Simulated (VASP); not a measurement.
A run of VASP 6.6.1:

The input INCAR:

```
SYSTEM = F
PREC = Accurate
ENCUT = 520
EDIFF = 1E-8
ISMEAR = -1
SIGMA = 0.08
LREAL = .False.
LASPH = .True.
NELM = 80
ALGO = Normal
ISIF = 2
LWAVE = .False.
LCHARG = .False.
GGA = PE
LEFG = .True.
NBANDS = 10
```

KPOINTS

```
regular mesh
0
Gamma
  15 15 15
  0 0 0
```

The input POSCAR:

```
F
1.0
    2.2371104059      0.0000000000      0.0000000000
    0.0000000000      2.2371104059      0.0000000000
    0.0000000000      0.0000000000      2.2371104059
F
1
Direct
    0.0000000000      0.0000000000      0.0000000000
```

Potentials or basis: VASP PAW PBE potentials, release 64 (F).

Launch:

```bash
$ cat potpaw_PBE.64/F/POTCAR > POTCAR
$ mpirun -np 1 vasp_std > vasp.out
```

Hardware: 1 thread of AMD EPYC 9R45 (Zen 5) (shared host).

**Question.** How long does it take, and how much memory?

**Answer.** Run time: 5.5 s on 1 thread of AMD EPYC 9R45 (Zen 5), with other jobs on the host, peak memory 0.09 GiB. Counts: scf iterations 10, k points 120.
